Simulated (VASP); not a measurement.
# Be: equation of state in the RPA

Be, P6_3/mmc (no. 194), 2 atoms in the cell. PBE, RPA total energies; PAW potentials Be_GW (PBE set).

k mesh of the exchange step: 10 × 10 × 6; Volumes (share of the given one): 0.92, 0.96, 1, 1.04, 1.08.

## Input

INCAR.step1:
```
SYSTEM = Be
ALGO     = Normal         ! electronic algorithm
EDIFF    = 1E-8           ! SCF threshold, eV
ENCUT    = 250            ! plane-wave cutoff, eV
GGA      = PE             ! functional
ISMEAR   = 0              ! smearing method
KPAR     = 8            
LASPH    = .True.         ! aspherical terms in the spheres
LCHARG   = .False.        ! write CHGCAR
LREAL    = .False.        ! projectors in reciprocal space
LWAVE    = .True.         ! write WAVECAR
PREC     = Accurate       ! precision mode
SIGMA    = 0.1            ! smearing width, eV
```

INCAR.step2, as INCAR.step1 but for:
```
- ALGO = Normal
- LWAVE = .True.
+ AEXX = 1.0
+ AGGAC = 0.0
+ ALDAC = 0.0
+ ALGO = Eigenval
+ LHFCALC = .True.
+ LWAVE = .False.
+ NELM = 1
+ PRECFOCK = Fast
```

INCAR.step3, as INCAR.step2 but for:
```
- AEXX = 1.0
- AGGAC = 0.0
- ALDAC = 0.0
- ALGO = Eigenval
- KPAR = 8
- LHFCALC = .True.
- NELM = 1
+ ALGO = ACFDT
+ ESF_SPLINES = .True.
+ NOMEGA = 16
```

KPOINTS:
```
k-points
0
Gamma
  10 10 6
```

POSCAR.step1:
```
Be
1.0
    2.2226572446      0.0000000000      0.0000000000
   -1.1113286223      1.9248776377      0.0000000000
    0.0000000000      0.0000000000      3.4859528709
Be
2
Direct
    0.6666666667      0.3333333333      0.7500000000
    0.3333333333      0.6666666667      0.2500000000
```

POSCAR.step4:
```
Be
1.0
    2.2544137814      0.0000000000      0.0000000000
   -1.1272068907      1.9523796054      0.0000000000
    0.0000000000      0.0000000000      3.5357589267
Be
2
Direct
    0.6666666667      0.3333333333      0.7500000000
    0.3333333333      0.6666666667      0.2500000000
```

POSCAR.step7:
```
Be
1.0
    2.2853000000      0.0000000000      0.0000000000
   -1.1426500000      1.9791278553      0.0000000000
    0.0000000000      0.0000000000      3.5842000000
Be
2
Direct
    0.6666666667      0.3333333333      0.7500000000
    0.3333333333      0.6666666667      0.2500000000
```

POSCAR.step10:
```
Be
1.0
    2.3153731856      0.0000000000      0.0000000000
   -1.1576865928      2.0051719980      0.0000000000
    0.0000000000      0.0000000000      3.6313659352
Be
2
Direct
    0.6666666667      0.3333333333      0.7500000000
    0.3333333333      0.6666666667      0.2500000000
```

POSCAR.step13:
```
Be
1.0
    2.3446848186      0.0000000000      0.0000000000
   -1.1723424093      2.0305566168      0.0000000000
    0.0000000000      0.0000000000      3.6773374728
Be
2
Direct
    0.6666666667      0.3333333333      0.7500000000
    0.3333333333      0.6666666667      0.2500000000
```

Commands (each step's output is kept before the next begins):
```
cat potpaw_PBE.64/Be_GW/POTCAR > POTCAR
cp INCAR.step1 INCAR
cp POSCAR.step1 POSCAR
mpirun -np 8 vasp_std > vasp.out
cp INCAR.step2 INCAR
mpirun -np 8 vasp_std > vasp.out
rm WAVECAR CHG
cp INCAR.step3 INCAR
mpirun -np 8 vasp_std > vasp.out
rm WAVECAR CHG
cp INCAR.step1 INCAR
cp POSCAR.step4 POSCAR
mpirun -np 8 vasp_std > vasp.out
cp INCAR.step2 INCAR
mpirun -np 8 vasp_std > vasp.out
rm WAVECAR CHG
cp INCAR.step3 INCAR
mpirun -np 8 vasp_std > vasp.out
rm WAVECAR CHG
cp INCAR.step1 INCAR
cp POSCAR.step7 POSCAR
mpirun -np 8 vasp_std > vasp.out
cp INCAR.step2 INCAR
mpirun -np 8 vasp_std > vasp.out
rm WAVECAR CHG
cp INCAR.step3 INCAR
mpirun -np 8 vasp_std > vasp.out
rm WAVECAR CHG
cp INCAR.step1 INCAR
cp POSCAR.step10 POSCAR
mpirun -np 8 vasp_std > vasp.out
cp INCAR.step2 INCAR
mpirun -np 8 vasp_std > vasp.out
rm WAVECAR CHG
cp INCAR.step3 INCAR
mpirun -np 8 vasp_std > vasp.out
rm WAVECAR CHG
cp INCAR.step1 INCAR
cp POSCAR.step13 POSCAR
mpirun -np 8 vasp_std > vasp.out
cp INCAR.step2 INCAR
mpirun -np 8 vasp_std > vasp.out
rm WAVECAR CHG
cp INCAR.step3 INCAR
mpirun -np 8 vasp_std > vasp.out
```

## Result

- RPA volume at rest (Å³/atom): 8.10
- RPA bulk modulus (GPa): 120
- PBE volume at rest (Å³/atom): 7.97
- PBE bulk modulus (GPa): 122
- Exact exchange without correlation: volume at rest (Å³/atom): 8.36
- Exact exchange without correlation: bulk modulus (GPa): 115

Energy against volume (meV/atom, each curve from its lowest point):

| Volume (Å³/atom) | PBE | Exact exchange, no correlation | RPA total |
|---|---|---|---|
| 7.457 | 13 | 41.3 | 21.7 |
| 7.781 | 0.9 | 15.9 | 5 |
| 8.105 | 0 | 2.8 | 0 |
| 8.43 | 8.5 | 0 | 4.6 |
| 8.754 | 24.8 | 5.9 | 17.4 |

Limits: The cell is scaled at fixed shape and fixed fractional positions, so the modulus is too large where shape and atoms would relax.

VASP 6.6.1 took 938 s on 8 cores (AMD EPYC 7R13 (Zen 3)), a shared host.
